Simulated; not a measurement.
# CoSi₄Ru₃ (P4/mmm) at 2 levels of theory

One geometry, relaxed with PBE; plane waves with PAW potentials, scalar-relativistic. Collinear spin, ending at 0.8 μB a primitive cell. Gaps are the least over mesh and band path; pressure is positive in compression.

```yaml
crystal:
  lattice:
    - [4.12464, 0.00000, 0.00000]
    - [0.00000, 4.12464, 0.00000]
    - [0.00000, 0.00000, 5.79828]
  atoms:
    - { symbol: Co, position: [0.50000, 0.50000, 0.00000] }
    - { symbol: Si, position: [0.00000, 0.50000, 0.24537] }
    - { symbol: Si, position: [0.00000, 0.50000, 0.75463] }
    - { symbol: Si, position: [0.50000, 0.00000, 0.24537] }
    - { symbol: Si, position: [0.50000, 0.00000, 0.75463] }
    - { symbol: Ru, position: [0.00000, 0.00000, 0.00000] }
    - { symbol: Ru, position: [0.00000, 0.00000, 0.50000] }
    - { symbol: Ru, position: [0.50000, 0.50000, 0.50000] }
```

```
level  cutoff (eV)   k mesh  gap (eV)  pressure (GPa)  largest moment (μB)
  PBE          420  10×10×8         0             0.0                 0.67
```

Task: What comes out on the same cell with r2SCAN?

Result:
| level | cutoff (eV) | k mesh | gap (eV) | pressure (GPa) | largest moment (μB) |
| --- | --- | --- | --- | --- | --- |
| r2SCAN | 500 | 10×10×8 | 0 | -5.9 | 1.10 |

The state reached may not be the lowest one.

Another cell of CoSi4Ru3 relaxed alike, in P4/mmm, lies 14 meV/atom lower, so this cell isn't the stable form at this level.

It was reached by relaxing an invented guess, and it needn't be the stable form of this composition.

Timing: 4 of the runs behind this (inputs of 8 atoms) took 4.7 to 10 min of wall time each, on one thread of AMD EPYC 7R43 (Zen 3). Of these: PBE cell relaxation (2 runs), 5.3 to 5.7 min each; r2SCAN single point, 10 min. Launch command: `dft run input.yaml --threads 1 --pin off --max-ram 2560MiB --backend cpu --events-out ev --progress --plain --runs-dir out`. Each time covers all that its run computed. The hosts were shared with other jobs. The program was a development build.
